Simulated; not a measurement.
Method: DFT PBE, scalar-relativistic, plane waves, PAW. All cells share a 420 eV cutoff and Γ-centred k meshes spaced at most about 0.3 Å⁻¹ (about 0.25 or finer for metals, 2π included). No spin polarisation in the final relaxations.

All energies are static (0 K, no zero-point motion). All come from trial cells, and lower structures may exist.

Question: These unrelaxed guesses for HfC are each relaxed within their symmetry. Order them by the energy at which they end, lowest first.
1.

Space group P-6m2 (No. 187). a = 3.380 Å, b = 3.380 Å, c = 3.341 Å, α = 90.00°, β = 90.00°, γ = 120.00°
```csv
atom,site,symmetry,x,y,z
Hf,1a,-6m2,0.0000,0.0000,0.0000
C,1d,-6m2,0.3333,0.6667,0.5000
```

2.

Space group Cmmm (No. 65). a = 3.229 Å, b = 4.399 Å, c = 4.417 Å, α = 90.00°, β = 90.00°, γ = 90.00°
```json
{"atom": "Hf", "site": "2c", "symmetry": "mmm", "x": "0.5000", "y": "0.0000", "z": "0.5000"}
{"atom": "C", "site": "2a", "symmetry": "mmm", "x": "0.0000", "y": "0.0000", "z": "0.0000"}
```

3.

Space group P4/mmm (No. 123). a = 3.237 Å, b = 3.237 Å, c = 3.142 Å, α = 90.00°, β = 90.00°, γ = 90.00°
| atom | site | symmetry | x | y | z |
| --- | --- | --- | --- | --- | --- |
| Hf | 1b | 4/mmm | 0.0000 | 0.0000 | 0.5000 |
| C | 1d | 4/mmm | 0.5000 | 0.5000 | 0.5000 |

4.

Space group F-43m (No. 216). a = 5.027 Å, b = 5.027 Å, c = 5.027 Å, α = 90.00°, β = 90.00°, γ = 90.00°
```json
{"atom": "Hf", "site": "4a", "symmetry": "-43m", "x": "0.0000", "y": "0.0000", "z": "0.0000"}
{"atom": "C", "site": "4d", "symmetry": "-43m", "x": "0.2500", "y": "0.2500", "z": "0.7500"}
```

Answer: 4 (ends in F-43m, zinc blende type, 0 meV/atom), 1 (ends in P-6m2, tungsten carbide type, 128 meV/atom), 2 (ends in Cmmm, 288 meV/atom), 3 (ends in P4/mmm, 0.70 eV/atom).

These runs have no spin–orbit coupling, which can matter for Hf. Cells relaxed within their symmetry can be saddle points. The part of the Crystallography Open Database at hand lists HfC in space group No. 225, which no cell shown has. Some structure types and database cells were kept out of the candidates from the start, so a known form may be missing.

Time and hardware: 4 of the runs behind this (PBE cell relaxation; inputs of 2 atoms) took 19 s to 2.6 min of wall time each, on one thread of Arm Neoverse V1. Launch command: `dft run input.yaml --threads 1 --pin off --max-ram 2560MiB --backend cpu --events-out ev --progress --plain --runs-dir out`. The hosts were shared with other jobs. The program was a development build.
